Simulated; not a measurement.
**Every step of a relaxation of BiB (buckled honeycomb layer)**

DFT, PBE, PAW with the program's default frozen-core files, scalar-relativistic; a Γ-centred 12×12×1 k mesh, Fermi–Dirac smearing of 0.05 eV, no spin polarisation. The run relaxes the plane's vectors and the atoms.

Command: `dft run input.yaml --threads 2 --pin off --max-ram 4096MiB --backend cpu --events-out ev --progress --plain --runs-dir out` It took 66 s on 2 threads of Intel(R) Xeon(R) Processor @ 2.50GHz (Skylake/Cascade Lake), on a shared host, peak memory 0.54 GiB.

```yaml
crystal:
  lattice:
    - [3.7584, 0.0, 0.0]
    - [-1.8792, 3.2548698776, 0.0]
    - [0.0, 0.0, 22.0]
  atoms:
    - { symbol: B, position: [0.3333333333, 0.6666666667, 0.4820727273] }
    - { symbol: Bi, position: [0.6666666667, 0.3333333333, 0.5179272727] }
  periodic: [true, true, false]
kpoints:
  mp_grid: { grid: [12, 12, 1] }
scf:
  occupations: { method: fermi_dirac, width: 0.05 }
hamiltonian:
  xc: pbe
  pseudopotentials: { kind: paw }
output:
  forces: true
  stress: true
  write_density: true
  write_potential: true
  elf: true
  volumetric_format: npy
relax:
  f_tol: 0.01
  max_steps: 60
  cell: {}
```

The program lengthens the vector along the normal, which doesn't repeat.

Each step lists its free energy a cell above the last geometry, the cell vectors (Å), and Cartesian positions (Å) with forces (eV/Å).

The first step:

```
step 1  dF = 184.20 meV
  cell 3.7584 0.0000 0.0000  -1.8792 3.2549 0.0000  0.0000 0.0000 25.3776
  B 0.0000 2.1699 10.6056   0.0000 0.0000 0.9778
  Bi 1.8792 1.0850 11.3944   0.0000 0.0000 -0.9779
```

Spin–orbit coupling is left out, which matters for the heavy atoms.

Task: Where does the relaxation end, and by which steps?

Result: After 5 geometries, with a shortest distance of 2.290 Å. The further steps:
```
step 2  dF = 8.71 meV
  cell 3.8932 0.0000 0.0000  -1.9466 3.3716 0.0000  0.0000 0.0000 25.3776
  B 0.0000 2.2477 10.8002   0.0000 0.0000 -0.1541
  Bi 1.9466 1.1239 11.1998   0.0000 0.0000 0.1540
step 3  dF = 1.46 meV
  cell 3.8752 0.0000 0.0000  -1.9376 3.3560 0.0000  0.0000 0.0000 25.3776
  B 0.0000 2.2373 10.7738   0.0000 0.0000 -0.0764
  Bi 1.9376 1.1187 11.2262   0.0000 0.0000 0.0765
step 4  dF = 0.05 meV
  cell 3.8723 0.0000 0.0000  -1.9361 3.3535 0.0000  0.0000 0.0000 25.3776
  B 0.0000 2.2357 10.7543   0.0000 0.0000 0.0036
  Bi 1.9361 1.1178 11.2457   0.0000 0.0000 -0.0035
step 5  dF = 0.00 meV
  cell 3.8759 0.0000 0.0000  -1.9379 3.3566 0.0000  0.0000 0.0000 25.3776
  B 0.0000 2.2377 10.7556   0.0000 0.0000 -0.0007
  Bi 1.9379 1.1189 11.2444   0.0000 0.0000 0.0007
step 6  dF = -1.46 meV  (same geometry on a basis chosen anew; earlier energies don't compare to the last digit)
  cell 3.8759 0.0000 0.0000  -1.9379 3.3566 0.0000  0.0000 0.0000 25.3776
  B 0.0000 2.2377 10.7556   0.0000 0.0000 -0.0006
  Bi 1.9379 1.1189 11.2444   0.0000 0.0000 0.0006
```
